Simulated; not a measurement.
# What Li(110) slab, 3 layers distorts into

Which phase does Li(110) slab, 3 layers fall into along its unstable mode, and how much energy does it gain?

Calculated with an electronic-structure code; DFT PBE, scalar-relativistic, plane waves, PAW; PAW set soft_1.

**1. The starting structure**

The cell holds 3 atoms: 3 Li. Its edges and angles: a = 3.035 Å, b = 3.035 Å, c = 33.671 Å, α = 90.0°, β = 90.0°, γ = 65.2°. Vacuum lies along c.

**2. Phonons on a q mesh**

The cell comes from relaxations at this level that are not shown. Stability and thermal properties need the whole zone. Linear response on a 4×4×1 q mesh gives force constants as far as a supercell of that size would.

input.yaml

```yaml
crystal:
  lattice:
    - [1.6343058381, 2.5576591677, 0.0]
    - [-1.6343058381, 2.5576591677, 0.0]
    - [0.0, 0.0, 33.6711858045]
  atoms:
    - { symbol: Li, position: [0.0, 0.0, 0.196106582] }
    - { symbol: Li, position: [0.5, 0.5, 0.266334695] }
    - { symbol: Li, position: [0.0, 0.0, 0.336562808] }
  periodic: [true, true, false]
kpoints:
  mp_grid: { grid: [16, 16, 1] }
hamiltonian:
  xc: pbe
  pseudopotentials: { kind: paw, paw: { folder: soft_1 } }
scf:
  occupations: { method: methfessel_paxton, width: 0.2 }
output:
  eigenvalues: true
phonons:
  method: dfpt
  qmesh: [4, 4, 1]
  temperatures: { t_max: 1000, t_step: 50 }
  qpath:
    path: [[0.0, 0.0, 0.0], [0.5, 0.5, 0.0], [0.64792454, 0.35207546, 0.0]]
    npoints: 10
```

Started as:

```
$ dft run input.yaml --threads 4 --pin off --max-ram 16384MiB --backend cpu --events-out ev --progress --plain --runs-dir out
```

Numbers of over 12 decimals in the logs are rounded to 6 here.

What it wrote:

```text
Warning: crystal.symmetry: narrowed to the stabiliser of the run's FFT grids — unitary ops 8 → 4. A phonons.method: dfpt run fills in the rows of the dynamical matrix that it does not solve by its symmetry operations, which is exact only for operations that map its FFT grids onto themselves: filled in by any other, the frequencies could depend on the order in which like atoms are typed, or, by more than the grids' own error, on where the crystal sits among the grids' points. Excluded: 4 operations. The run can therefore solve more perturbations, solve them on more k-points, or both, and cost more. [rest of the remark cut]
Engine: dft, aarch64-unknown-linux-gnu
Pseudopotentials: kind: paw
Pseudopotential: Li, paw, valence charge 3, recommended cutoff 420 eV (normal), soft_1/Li.paw
Functional definition: PBE
  parameter kappa = 0.804
  parameter beta = 0.066725
  exchange = pbe_x(kappa = kappa, mu = beta*pi^2/3)
  correlation = pbe_c(beta = beta)
Crystal: 3 atoms, lattice volume = 281.491 Å³
Basis set: ecut = 420 eV, 5449 PW (Γ), exchange–correlation on 48×48×480 points (8 copies of the dense FFT grid, shifted against one another)
Bands: 9, of which v1, the nominal top of the filled ones, is band 5 counted from 1 (4 counted from 0)
Symmetry: 8 space group operations
k-points: 73 of 256 (irreducible under 4 space group operations)
Non-local potential: Li, projectors of the file, l = 0: 3, l = 1: 2, l = 2: 1
PAW form: soft (Blöchl's): semilocal exchange-correlation on the pseudo side does not see the compensation charge
PAW one-centre angular grid: Li, 110 points (default); XC on 96 Gauss nodes
Initial density: superposition of atomic densities (neutral atoms: chi_scale 0, normalization atom)
Initial wavefunctions: pseudopotential atomic-orbital guess
Functional: x = pbe(κ = 0.804, μ = 0.219515), c = pbe(β = 0.066725)
SCF iter   1: F=—  HF=-614.294418 eV  |F-HF|=—  |Δ(HF+E_count)|=         —  Δρ=8.88e-3  dr2=4.13e0  ethr=3.10e-3  ⟨swp⟩=10.8  Hψ=7764  notcnv=0
preconditioner: auto → LDOS  [metal: Δε(μ)=0.064 eV  Ē_g=4.833 eV  σ=0.200 eV  W_gap=0.27  n_scr=16 (ndim 8)  ℏωp=3.8 eV  f_vac=0.669  D(μ)=1.00/eV (n_scr^D=8)  β→1.0]
SCF iter   2: F=—  HF=-614.314923 eV  |F-HF|=—  |Δ(HF+E_count)|=   2.05e-2  S|Δr|=    0.00e0  Δρ=1.13e-2  dr2=7.05e0  ethr=3.10e-3  ⟨swp⟩=6.2  Hψ=8342  notcnv=0
automatic band count: the SCF goes on with 13 bands, as 9 were too few: they end inside the smearing window of the response
SCF iter   3: F=—  HF=-613.577659 eV  |F-HF|=—  |Δ(HF+E_count)|=   7.37e-1  S|Δr|=    0.00e0  Δρ=3.11e-3  dr2=3.20e-1  ethr=3.10e-3  ⟨swp⟩=2.8  Hψ=2154  notcnv=0  defer=172
SCF iter   4: F=—  HF=-613.550637 eV  |F-HF|=—  |Δ(HF+E_count)|=   2.70e-2  S|Δr|=    0.00e0  Δρ=9.15e-4  dr2=1.43e-2  ethr=3.10e-3  ⟨swp⟩=2.5  Hψ=1446  notcnv=0  defer=171
SCF iter   5: F=—  HF=-613.548798 eV  |F-HF|=—  |Δ(HF+E_count)|=   1.84e-3  S|Δr|=    0.00e0  Δρ=3.28e-4  dr2=1.89e-3  ethr=1.59e-4  ⟨swp⟩=1.1  Hψ=1105  notcnv=0  defer=170
SCF iter   6: F=—  HF=-613.548719 eV  |F-HF|=—  |Δ(HF+E_count)|=   7.87e-5  S|Δr|=    0.00e0  Δρ=1.82e-4  dr2=9.80e-4  ethr=2.10e-5  ⟨swp⟩=1.1  Hψ=791  notcnv=0  defer=170
SCF iter   7: F=—  HF=-613.548515 eV  |F-HF|=—  |Δ(HF+E_count)|=   2.04e-4  S|Δr|=    0.00e0  Δρ=6.93e-5  dr2=9.88e-5  ethr=1.09e-5  ⟨swp⟩=1.1  Hψ=783  notcnv=0  defer=170
SCF iter   8: F=—  HF=-613.548505 eV  |F-HF|=—  |Δ(HF+E_count)|=   1.00e-5  S|Δr|=    0.00e0  Δρ=1.04e-5  dr2=5.85e-6  ethr=1.10e-6  ⟨swp⟩=1.7  Hψ=862  notcnv=0  defer=170
SCF iter   9: F=—  HF=-613.548504 eV  |F-HF|=—  |Δ(HF+E_count)|=   7.35e-7  S|Δr|=    0.00e0  Δρ=1.88e-6  dr2=1.57e-7  ethr=6.50e-8  ⟨swp⟩=1.5  Hψ=835  notcnv=0  defer=170
SCF iter  10: F=—  HF=-613.548503 eV  |F-HF|=—  |Δ(HF+E_count)|=   1.56e-6  S|Δr|=    0.00e0  Δρ=2.41e-7  dr2=1.10e-9  ethr=1.74e-9  ⟨swp⟩=1.7  Hψ=1010  notcnv=0  defer=170
SCF iter  11: F=—  HF=-613.548503 eV  |F-HF|=—  |Δ(HF+E_count)|=  2.24e-10  S|Δr|=    0.00e0  Δρ=5.07e-8  dr2=2.27e-11  ethr=1.22e-11  ⟨swp⟩=1.8  Hψ=892  notcnv=0  defer=170
SCF iter  12: F=-613.548503 eV  HF=-613.548503 eV  |F-HF|=1.32e-11  |Δ(HF+E_count)|=  4.64e-11  S|Δr|=    0.00e0  Δρ=6.85e-9  dr2=2.30e-13  ethr=1.00e-12  ⟨swp⟩=18.2  Hψ=8904  notcnv=0
the search or the solves at the SCF's close seem to have found levels that the self-consistency loop had missed (the run counts 1). By its estimate they hold under 1e-12 electrons; where the run keeps them, the occupations were computed again with them
SCF 1 converged in 12 iterations: F = -613.548503 eV  dr2 = 2.30e-13
  greatest PAW one-centre occupation: 1.000 electrons in one spin orbital (limit 2), on the Li atom at site 2 (counted from 0), in its partial waves of l = 0
phonons: the bands overlap, so this run is a metal and interpolates without the dipole-dipole term. If the crystal is really an insulator or semiconductor, its LO-TO splitting is missing
NSCF: frozen V_eff on 73 k-points
WARN: eigensolver did not converge in 11 slots of this pass, the one above among them; of largest residual over every band (k=55): 1 band(s) unlocked (lowest unlocked band 12, counted from 0; max residual 6.93e-3 eV among the unlocked bands, 6.93e-3 eV over every band); of lowest unlocked band (k=29): band 12
NSCF: frozen V_eff on 73 k-points
DFPT response loops at q = (0, 0, 0) (fractional): preconditioner auto → none (partly filled bands, converged f_vac=0.690); β = 0.50; Broyden in place of MSR1
NSCF: frozen V_eff on 512 k-points
DFPT response loops at q = (0, 0.25, 0) (fractional): mixed as the last ones told, above
NSCF: frozen V_eff on 260 k-points
DFPT response loops at q = (0, -0.5, 0) (fractional): mixed as the last ones told, above
NSCF: frozen V_eff on 272 k-points
DFPT response loops at q = (0.25, 0.25, 0) (fractional): mixed as the last ones told, above
NSCF: frozen V_eff on 512 k-points
DFPT response loops at q = (0.25, -0.5, 0) (fractional): mixed as the last ones told, above
NSCF: frozen V_eff on 272 k-points
DFPT response loops at q = (0.25, -0.25, 0) (fractional): mixed as the last ones told, above
NSCF: frozen V_eff on 146 k-points
DFPT response loops at q = (-0.5, -0.5, 0) (fractional): mixed as the last ones told, above
SCF converged after 12 iterations
Stability not checked: this state was not tested for a lower state beside it, because cold or Methfessel-Paxton smearing, or corrected tetrahedra, fill the levels in a way that the test cannot read (fill_not_monotonic; see scf.lower_state_search)
Free energy (F): -613.548503 eV
Harris-Foulkes:  -613.548503 eV  (|F-HF|=1.32e-11)
Internal energy: -613.548519 eV  (E = F + TS)
E sigma→0 (E₀):  -613.548507 eV
Entropy (-TS):   0.000017 eV (0.006 meV/atom)
Fermi energy:    -3.339997 eV
--- Per-component energies (eV) ---
  E_band       = -314.576349
  E_kinetic    = 46.510021
  E_local      = -5797.809694  (includes V_loc(G=0)·N_el)
  E_nonlocal   = -59.453765
  E_hartree    = 2789.549633
  E_xc         = -24.119734
  E_vxc        = -31.093444  (∫ρ·V_xc dr)
  E_paw        = -71.987735  (= ΣΔE_a)
  E_vpaw       = -51.829489  (= ΣTr[D̂ρ^β])
  E_aug_tail   = 0.000773  (compensation charges beyond the density's cutoff)
  E_ewald      = 2503.761981
  E_smearing   = 0.000017  (= −TS)
  E_closure    = 0.000000  (closes the sum)
  Σ components = -613.548503   (vs F -613.548503, Δ=0.00e0)
--- Band table (eV; the first three rows and the last of 73) ---
  k-point 0: bands = [... 1 lower, -50.2633, -49.8178, -6.6472, -5.6154, -3.9860, -2.9990, -0.4404 (-0.4487°), -0.1957 (-0.2245°), ... 4 higher]
  k-point 1: bands = [... 1 lower, -50.2629, -49.8174, -6.5899, -5.5572, -3.9220, -2.9226, -0.3725 (-0.3803°), -0.1196 (-0.1482°), ... 4 higher]
  k-point 2: bands = [... 1 lower, -50.2619, -49.8164, -6.4178, -5.3832, -3.7320, -2.6935, -0.1720 (-0.1787°), 0.1086 (0.0806°), ... 4 higher]
  k-point 72: bands = [... 1 lower, -50.2504, -49.8048, -3.2560, -2.0567, -0.5347, 0.0404, 0.2102, 1.5580, ... 4 higher]
  ° read free of the cell's end (the report's vacuum.weakly_bound_levels)
--- Phonons (Γ-DFPT): 9 representative perturbations + reference (Σ response iterations 30) ---
  ASR residual: 1.648e-6 → 0.000e0 eV/Å²; symmetrization residual: 2.301e-7 eV/Å²
  The last average, over the group as it would stand without the narrowing to the FFT grids, took up to 1.853e-7 eV/Å² of the zone centre's force constants
  ASR residual per site (eV/Å²): 1.60e-6 1.65e-6 1.43e-6
  Γ frequencies (cm⁻¹): -59.99 -34.84 0.00 0.00 0.00 106.52 175.51 181.80 301.74
--- Phonons (arbitrary-q DFPT): 7 irreducible q on the 4×4×1 mesh ---
  q = [0.0000, 0.0000, 0.0000] (star 1, of the zone-centre solve; hermiticity 2.97e-7, symmetrization 9.44e-14, taken by the last average 1.20e-7): -59.99 -34.84 -0.00 0.00 0.00 106.52 175.51 181.80 301.74
  q = [0.0000, 0.2500, 0.0000] (star 4, 9 solved perturbations on 256 of 256 k-point pairs: no pair is spared here; hermiticity 3.48e-7, symmetrization 2.48e-9, taken by the last average 2.49e-7): 61.38 80.24 119.06 123.45 158.94 208.63 224.06 272.01 297.48
  q = [0.0000, -0.5000, 0.0000] (star 2, 9 solved perturbations on 130 of 256 k-point pairs; hermiticity 3.51e-7, symmetrization 2.27e-9, taken by the last average 1.34e-7): 93.48 121.54 153.10 192.19 201.28 241.46 299.66 314.82 317.07
  q = [0.2500, 0.2500, 0.0000] (star 2, 9 solved perturbations on 136 of 256 k-point pairs; hermiticity 3.11e-7, symmetrization 2.29e-9, taken by the last average 3.51e-7): -45.71 128.77 170.87 172.24 200.79 219.01 231.88 246.18 309.64
  q = [0.2500, -0.5000, 0.0000] (star 4, 9 solved perturbations on 256 of 256 k-point pairs: no pair is spared here; hermiticity 2.99e-7, symmetrization 1.39e-9, taken by the last average 8.99e-8): 102.38 118.49 219.08 230.29 249.86 286.93 292.97 305.16 312.49
  q = [0.2500, -0.2500, 0.0000] (star 2, 9 solved perturbations on 136 of 256 k-point pairs; hermiticity 3.27e-7, symmetrization 1.36e-9, taken by the last average 1.08e-7): 113.34 172.74 212.48 217.12 242.74 243.18 244.49 301.89 306.68
  q = [-0.5000, -0.5000, 0.0000] (star 1, 9 solved perturbations on 73 of 256 k-point pairs; hermiticity 2.72e-7, symmetrization 1.68e-9, taken by the last average 1.50e-7): -51.37 171.70 182.12 226.00 294.16 305.04 318.46 319.64 323.83
  sum rule: each row above includes the acoustic sum rule's correction from the zone centre's row sums; it moved no ω² by more than (0.25 cm⁻¹)²
  mesh force constants: q→R imaginary residual 2.73e-18; ASR residual 1.648e-6 → 0.000e0 eV/Å²; symmetrization residual 8.882e-16 eV/Å²
  interpolated dispersion: 21 rows × 9 modes
  density of states and harmonic sums: on the 24×24×1 q-mesh, interpolated from the force constants of a 4×4×1 supercell (no non-analytic term)
  largest difference from the sums on the solved wave vectors: F 6.49e-2 eV, S 8.46e-5 and C_V 1.99e-5 eV/K
  zero-point energy: 0.112363 eV/cell   skipped modes (ω ≤ 0): 51, of them read as no rigid motion or as one in doubt: 48 (2.656e-1 modes/cell left out, lowest -59.99 cm⁻¹)   left out of the sums: 3.01e-2 of the cell's modes: C_V's classical limit lies that fraction below 3 k_B per atom; for a crystal, a wire or a layer, F and S can be off by more, and a phonons.interpolated_qmesh denser along its periods is the remedy for the sampling
```

Run time: 8 min. Hardware: 4 threads of Arm Neoverse V1, shared host; peak memory 2 GiB; 31 min of CPU time.

In the SCF lines HF is the Harris–Foulkes energy and dr2 the Hartree energy of the density residual, in eV; the loop may stop once dr2 is under the threshold and the program's other checks hold. Hψ counts applications of the Hamiltonian.

Numbers from this step:

```
gap on the k-mesh                                       : 0 eV
sum-rule residual before enforcement                    : 1.65e-6 eV/Å²
lowest frequency on the path                            : -59.99 cm⁻¹
point group                                             : mmm
highest frequency on the path or at a solved wavevector : 323.8 cm⁻¹
area per atom                                           : 2.787 Å²
highest optical mode at the zone centre (no LO-TO term) : 301.7 cm⁻¹
lowest optical zone-centre mode                         : -59.99 cm⁻¹
lowest mode on the q mesh (acoustic modes at Γ apart)   : -59.99 cm⁻¹
```

Frequencies (cm⁻¹) solved at each irreducible wavevector; negative means imaginary. Frequencies by wavevector, by row:

```csv
q in reciprocal lattice units,star,mode 1,mode 2,mode 3,mode 4,mode 5,mode 6,mode 7,mode 8,mode 9
0 0 0,1,-60,-34.8,0,0,0,106.5,175.5,181.8,301.7
0 0.25 0,4,61.4,80.2,119.1,123.5,158.9,208.6,224.1,272,297.5
0 -0.5 0,2,93.5,121.5,153.1,192.2,201.3,241.5,299.7,314.8,317.1
0.25 0.25 0,2,-45.7,128.8,170.9,172.2,200.8,219,231.9,246.2,309.6
0.25 -0.5 0,4,102.4,118.5,219.1,230.3,249.9,286.9,293,305.2,312.5
0.25 -0.25 0,2,113.3,172.7,212.5,217.1,242.7,243.2,244.5,301.9,306.7
-0.5 -0.5 0,1,-51.4,171.7,182.1,226,294.2,305,318.5,319.6,323.8
```

Interpolated from a 4×4×1 q mesh. Phonon branches along the path, in cm⁻¹:

```csv
point,branch 1,branch 2,branch 3,branch 4,branch 5,branch 6,branch 7,branch 8,branch 9
Γ,-60,-35,0,0,0,106,176,182,302
halfway,-46,129,171,172,201,219,232,246,310
Y,-51,172,182,226,294,305,318,320,324
halfway,37,141,225,239,294,296,315,317,318
C0,112,131,236,259,272,297,299,299,320
```

The phonon branches as a text plot (rows in cm⁻¹; labels by their first letter):

```
    316 |                 ***************************************
    300 |*****************            ***************************
    284 |                         ********                 *****
    268 |                     ********                          *
    252 |                 ********                           ****
    236 |             ************                ***************
    220 |                 ****        ************   ****
    204 |      ***************    ****              *
    188 |******       ****    ****        **********
    172 |*****************************************
    156 |             ****        ****            ***
    140 |          ***        ****                   ******
    124 |      ****       ****                             ******
    108 |*****************                                    ***
     92 |      ****                                          *
     76 |          ***                                     **
     60 |      ****                                      **
     44 |  ****                                        **
     28 |  ****
     12 |
     -4 |**
    -20 |  ********                                  **
    -36 |******    *******                          *
    -52 |**               **************************
         Γ                                     Y                C
```

Symmetry leaves 7 wavevectors to solve. The lowest mode among them, the acoustic zeros apart, lies at Γ and is imaginary, 60.0i cm⁻¹, so the energy falls along it.

**3. The mode frozen in, largest atomic shift 0 Å**

The mode followed lies at Γ with frequency 60.0i cm⁻¹, the softest among the wavevectors solved. At small amplitude the distorted cell has space group no. 38 by a symmetry search on the positions. The undistorted cell that holds it gives the zero of energy on the same k mesh.

Changes to input.yaml since step 2:

```diff
@@ -18,9 +18,4 @@
 output:
+  forces: true
+  stress: true
   eigenvalues: true
-phonons:
-  method: dfpt
-  qmesh: [4, 4, 1]
-  temperatures: { t_max: 1000, t_step: 50 }
-  qpath:
-    path: [[0.0, 0.0, 0.0], [0.5, 0.5, 0.0], [0.64792454, 0.35207546, 0.0]]
-    npoints: 10
```

What it wrote:

```text
[...]
Crystal: 3 atoms, lattice volume = 281.491 Å³
Basis set: ecut = 420 eV, 5449 PW (Γ), exchange–correlation on 48×48×480 points (8 copies of the dense FFT grid, shifted against one another)
Bands: 9, of which v1, the nominal top of the filled ones, is band 5 counted from 1 (4 counted from 0)
Symmetry: 8 space group operations
[...]
k-points: 73 of 256
[...]
Internal energy: -613.548520 eV  (E = F + TS)
E sigma→0 (E₀):  -613.548507 eV
Entropy (-TS):   0.000017 eV (0.006 meV/atom)
Fermi energy:    -3.339986 eV
[...]
--- 2D stress c σ (N/m, compression-positive) ---
        0.000049       0.000000       0.000000
        0.000000       0.000101       0.000000
        0.000000       0.000000       0.000000
  P = ½ c Tr σ = 0.0001 N/m
--- Band table (eV; the first three rows and the last of 73) ---
[...]
[key lines of the parts left out:]
SCF converged after 10 iterations
Free energy (F): -613.548503 eV
```

It took 4.7 s on 4 threads; peak memory 0.57 GiB; 17 s of CPU time.

This step gave:

```yaml
energy_from_the_undistorted_cell: 0 meV/atom
```

**4. The mode frozen in, largest atomic shift 0.32 Å**

The atoms are moved along the unstable eigenvector, the largest shift by 0.32 Å, with the cell fixed.

input.yaml, the sections that differ from step 3:

```yaml
crystal:
  lattice:
    - [1.6343058381, 2.5576591677, 0.0]
    - [-1.6343058381, 2.5576591677, 0.0]
    - [0.0, 0.0, 33.6711858045]
  atoms:
    - { symbol: Li, position: [0.0312786008, 0.0312786008, 0.196106582] }
    - { symbol: Li, position: [0.4374427985, 0.4374427985, 0.266334695] }
    - { symbol: Li, position: [0.0312786008, 0.0312786008, 0.336562808] }
  periodic: [true, true, false]
output:
  forces: true
  stress: true
  eigenvalues: true
  write_density: true
  write_potential: true
  elf: true
  volumetric_format: npy
# kpoints, hamiltonian, scf: as in step 3
```

What it wrote:

```text
[...]
Crystal: 3 atoms, lattice volume = 281.491 Å³
Basis set: ecut = 420 eV, 5449 PW (Γ), exchange–correlation on 48×48×480 points (8 copies of the dense FFT grid, shifted against one another)
Bands: 9, of which v1, the nominal top of the filled ones, is band 5 counted from 1 (4 counted from 0)
Symmetry: 4 space group operations
[...]
k-points: 73 of 256 (time reversal used)
[...]
atom   2  Li    -0.00000000    -0.00893767     0.00000000
  atom   3  Li     0.00000000     0.00446861    -0.00541024
  max |Σ_I F_I| component: 4.48e-7 eV/Å
--- 2D stress c σ (N/m, compression-positive) ---
       -0.155538       0.000000       0.000000
        0.000000       0.203113       0.000000
        0.000000       0.000000       0.000000
  P = ½ c Tr σ = 0.0238 N/m
--- Band table (eV; the first three rows and the last of 73) ---
[...]
[key lines of the parts left out:]
SCF converged after 9 iterations
Free energy (F): -613.553133 eV
Fermi energy:    -3.340252 eV
```

Wall time 8.7 s (4 threads); peak memory 0.6 GiB; 33 s of CPU time.

This step gave:

```yaml
energy_from_the_undistorted_cell: -1.542 meV/atom
```

The energy, extrapolated to zero smearing, is -1.54 meV/atom against the undistorted cell.

**5. Energy along the mode, all amplitudes (two of the runs are shown above)**

An imaginary frequency means negative curvature, so the energy should fall and then rise again as anharmonic terms take over.

Numbers from this step:

```yaml
depth_at_the_lowest_point_sampled: 1.542 meV/atom
largest_atomic_shift_at_that_point: 0.32 Å
```

Table of energy from the parent by largest atomic shift:

```csv
largest atomic shift (Å),energy from the parent (meV/atom)
0.000,0
0.040,-0.035
0.080,-0.138
0.140,-0.409
0.220,-0.918
0.320,-1.54
0.450,-1.48
0.600,1.59
```

Displacement at unit largest shift by atom:

```csv
atom,x (Å),y (Å),z (Å),size
Li1,0.00,0.50,0.00,0.50
Li2,0.00,-1.00,0.00,1.00
Li3,0.00,0.50,0.00,0.50
```

The lowest of the steps tried is at 0.32 Å, 1.54 meV/atom below the parent; the bottom of the well need not coincide with a step.

(Part 1 of 3 ends here.)

[Logs are printed without paths, hosts, clocks, repeated set-up lines and the standing remarks that a program may print on its own settings, such as how far it seeks lower states.]

[Hosts, paths, dates, database ids (printed as entryN), source tags and the programs' standing remarks are cut or masked in the printed files.]
